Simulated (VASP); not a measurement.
CrF2:

```
CELL_PARAMETERS angstrom
3.03648 0.00000 0.00000
-1.51824 2.62967 0.00000
0.00000 0.00000 4.89848
ATOMIC_POSITIONS crystal
Cr 0.00000 0.00000 0.00000
F 0.33333 0.66667 0.25200
F 0.66667 0.33333 0.74800
```

Measurements of this composition are mostly on another form, of space group No. 14.

| Quantity | Value |
| --- | --- |
| Program | VASP 6.6.1 |
| Task | relaxation of cell and atoms |
| Functional | PBE |
| Potentials or basis | VASP PAW PBE potentials, release 64 (Cr_pv, F) |
| Cutoff | 900 eV |
| k mesh | 7 × 7 × 5 |
| Occupations | fermi-dirac, width 0.05 eV |
| Spin | collinear spin, ferromagnetic start |
| Starting moments | [3.0, 0.0, 0.0] μB |

At the start: pressure 1.6 GPa; volume 13.04 Å³/atom.

Task: Where does the relaxation end?

Result: Over 17 steps the energy falls by 186.6 meV/atom and the volume is 15.27 Å³/atom (+17.2 %); space group P-3m1 (No. 164, to 0.05 Å); moment 4.00 μB per cell.

The path:
```tsv
step	energy change (eV)	largest force (eV/Å)	pressure (GPa)	volume (Å³)
1	0.0000	1.0329	1.61	39.11
2	-0.2219	0.7647	2.15	39.81
3	-0.5439	0.1392	0.19	41.37
4	-0.5451	0.0836	-0.06	41.45
5	-0.5451	0.1045	0.04	41.42
6	-0.5468	0.0503	0.59	41.44
7	-0.5473	0.0025	1.13	41.46
8	-0.5480	0.0044	1.04	41.56
9	-0.5498	0.0093	0.91	41.87
10	-0.5527	0.0191	0.60	42.50
11	-0.5556	0.0384	0.08	43.76
12	-0.5559	0.0462	-0.14	44.34
13	-0.5571	0.0493	0.04	44.56
14	-0.5588	0.0592	0.51	45.22
15	-0.5597	0.0050	-0.06	45.80
16	-0.5597	0.0087	-0.10	45.84
17	-0.5597	0.0068	-0.06	45.82
```

Final structure:
```xyz
3
Lattice="3.3641 0.0000 0.0000 -1.6821 2.9134 0.0000 0.0000 0.0000 4.6754" Properties=species:S:1:pos:R:3 pbc="T T T"
Cr    0.0000    0.0000    0.0000
F     0.0000    1.9423    0.8751
F     1.6821    0.9711    3.8003
```

Caveat: the volume moved by over 15 % at a fixed basis, so the end points are rough; a cell with one magnetic atom can't hold antiferromagnetic order, which such compounds often take.

The PBE cell relaxation behind this (3 atoms in its input) needed 30 min (wall time) on one MPI rank of AMD EPYC 7R43 (Zen 3). The command was `mpirun -np 1 vasp_std > vasp.out`. The host was shared, so the time is rough.
